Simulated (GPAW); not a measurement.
## STM contrast on 2H-MoS2 monolayer

Aim: Tersoff-Hamann images of 2H-MoS2 monolayer at several biases.

Method: GPAW, PAW setups; layer in a repeated cell with vacuum, relaxation of atoms and in-plane cell, in the first sound run; inputs show where later runs differ, in GPAW 26.7.0.

Report form: the programs' logs are mostly left out.

## 1. The starting structure

The cell holds 3 atoms: 2 S and 1 Mo. Cell: a = 3.180 Å, b = 3.180 Å, c = 21.263 Å, α = 90.0°, β = 90.0°, γ = 120.0°. Vacuum lies along c.

Coordinates:

```cif
data_structure
_symmetry_space_group_name_H-M 'P 1'
_symmetry_Int_Tables_number 1
_cell_length_a 3.1800
_cell_length_b 3.1800
_cell_length_c 21.2626
_cell_angle_alpha 90.000
_cell_angle_beta 90.000
_cell_angle_gamma 120.000
_cell_volume 186.21
loop_
_atom_site_label
_atom_site_type_symbol
_atom_site_fract_x
_atom_site_fract_y
_atom_site_fract_z
_atom_site_occupancy
S1 S 0.33333 0.66667 0.42328 1
Mo2 Mo 0.00000 0.00000 0.50000 1
S3 S 0.33333 0.66667 0.57672 1
```

## 2. Relaxing the atoms

The atoms are relaxed first, since the surface dipole, and with it the work function, follows the positions of the outer layers.

Contents of run.py:

```python
import json
import numpy as np
from ase import Atoms
from ase.filters import FrechetCellFilter
from ase.optimize import BFGS
from gpaw import GPAW, PW

slab = Atoms(
    ['S', 'Mo', 'S'],
    positions=[
        [-0.00000, 1.83597, 9.00000],
        [0.00000, 0.00000, 10.63130],
        [-0.00000, 1.83597, 12.26260]],
    cell=[[3.18, 0.0, 0.0], [-1.59, 2.75396, 0.0], [0.0, 0.0, 21.2626]],
    pbc=[True, True, True])

slab.calc = GPAW(mode=PW(600), xc='PBE', kpts={'size': (12, 12, 1), 'gamma': True},
                 occupations={'name': 'fermi-dirac', 'width': 0.05}, nbands='160%',
                 convergence={'density': 1e-05}, maxiter=200,
                 symmetry={'tolerance': 1e-3}, txt='slab.txt')
result = {}
# The in-plane cell is free; stress needs a cell that repeats along all three vectors
path = []
opt = BFGS(FrechetCellFilter(slab, mask=[1, 1, 0, 0, 0, 1]), maxstep=0.2)
opt.attach(lambda: path.append((slab.get_potential_energy(), slab.positions.tolist(), slab.get_forces().tolist())))
result['relaxed'] = bool(opt.run(fmax=0.02, steps=45))
result['path'] = path
result['cell'] = slab.cell.tolist()
print('in-plane lattice', slab.cell.cellpar().round(4)[[0, 1, 5]])
energy = slab.get_potential_energy()
fermi = slab.calc.get_fermi_level()
v = slab.calc.get_electrostatic_potential().mean((0, 1)) - fermi
n = slab.calc.get_pseudo_density().mean((0, 1))
L = slab.cell[2, 2]
z = np.arange(len(v)) * L / len(v)
low, high = slab.positions[:, 2].min(), slab.positions[:, 2].max()
below, above = np.interp([low - 6.8, high + 6.8], z, v)
slopes = [np.interp(x, z, np.gradient(v, z)) for x in (low - 6.8, high + 6.8)]
eps = np.array([[slab.calc.get_eigenvalues(k, s) for k in range(len(slab.calc.get_ibz_k_points()))]
                for s in range(slab.calc.get_number_of_spins())]) - fermi
top, bottom = eps[eps < 0].max(), eps[eps > 0].min()
dipole = slab.get_dipole_moment()[2]
print(f'energy {energy:.4f} eV, Fermi level {fermi:.4f} eV, dipole {dipole:.5f} e A')
print(f'potential 6.8 A off the faces, from the Fermi level: lower {below:.4f} eV, upper {above:.4f} eV')
print(f'slope of the potential there: lower {slopes[0]:.5f}, upper {slopes[1]:.5f} eV/A')
print(f'nearest levels on the mesh: {top:.4f} and {bottom:.4f} eV')
print('magnetic moment', round(slab.get_magnetic_moment(), 3))
result.update(energy=energy, fermi=fermi, dipole=dipole, below=below, above=above, slopes=slopes, edges=[top, bottom],
              z=z.tolist(), v=v.tolist(), n=n.tolist(), positions=slab.positions.tolist(),
              forces=slab.get_forces(apply_constraint=False).tolist(), moments=slab.get_magnetic_moments().tolist())
json.dump(result, open('result.json', 'w'))
```

Launch:

```
OMP_NUM_THREADS=1 OPENBLAS_NUM_THREADS=1 python run.py
```

The job ended after 5.3 min (1 thread of Arm Neoverse V1, shared host; peak memory 0.4 GiB).

This step gave:

```yaml
dipole_along_the_normal: 8.18e-6 e·Å
levels_nearest_the_fermi_level_on_the_mesh: -0.8485, 0.8043 eV from the Fermi level
```

Electrostatic potential energy of an electron (without an applied field's), less the Fermi level, planar mean against z:

```
z (Å)  electrostatic potential energy of an electron (without an applied field's), less the Fermi level, planar mean (eV)
  0.0                                                                                                                5.10
  0.5                                                                                                                5.10
  1.0                                                                                                                5.10
  1.5                                                                                                                5.10
  2.0                                                                                                                5.10
  2.5                                                                                                                5.10
  3.0                                                                                                                5.10
  3.5                                                                                                                5.10
  4.0                                                                                                                5.10
  4.5                                                                                                                5.10
  5.0                                                                                                                5.10
  5.5                                                                                                                5.10
  6.0                                                                                                                5.10
  6.5                                                                                                                5.09
  7.0                                                                                                                5.03
  7.5                                                                                                                4.74
  8.0                                                                                                                3.33
  8.5                                                                                                               -3.09
  9.0                                                                                                               -18.6
  9.5                                                                                                               -9.31
 10.0                                                                                                               -8.76
 10.5                                                                                                               -21.8
 11.0                                                                                                               -15.7
 11.5                                                                                                               -6.35
 12.0                                                                                                               -16.1
 12.5                                                                                                               -11.3
 13.0                                                                                                                1.07
 13.5                                                                                                                4.27
 14.0                                                                                                                4.93
 14.5                                                                                                                5.07
 15.0                                                                                                                5.10
 15.5                                                                                                                5.10
 16.0                                                                                                                5.10
 16.5                                                                                                                5.10
 17.0                                                                                                                5.10
 17.5                                                                                                                5.10
 18.0                                                                                                                5.10
 18.5                                                                                                                5.10
 19.0                                                                                                                5.10
 19.5                                                                                                                5.10
 20.0                                                                                                                5.10
 20.5                                                                                                                5.10
 21.0                                                                                                                5.10
```

Pseudo valence density, planar mean against z:

z (Å), pseudo valence density, planar mean (e/Å³) and a bar:
```
        5       0.00 
        6       0.00 
        7       0.00 
        8       0.10 ###
        9       0.39 ############
       10       0.56 ##################
       11       0.93 ##############################
       12       0.47 ###############
       13       0.20 ######
       14       0.01 
       15       0.00 
       16       0.00
```

The relaxation lowered the energy of the cell by 0.0775 eV (energies extrapolated to zero smearing; the optimiser's log prints free energies). The largest force left on a free atom is 0.018 eV/Å.

[end of part 1 of 2]

[Logs are printed without paths, hosts, clocks, repeated set-up lines and the standing remarks that a program may print on its own settings, such as how far it seeks lower states.]

[Hosts, paths, dates, database ids (printed as entryN), source tags and the programs' standing remarks are cut or masked in the printed files.]
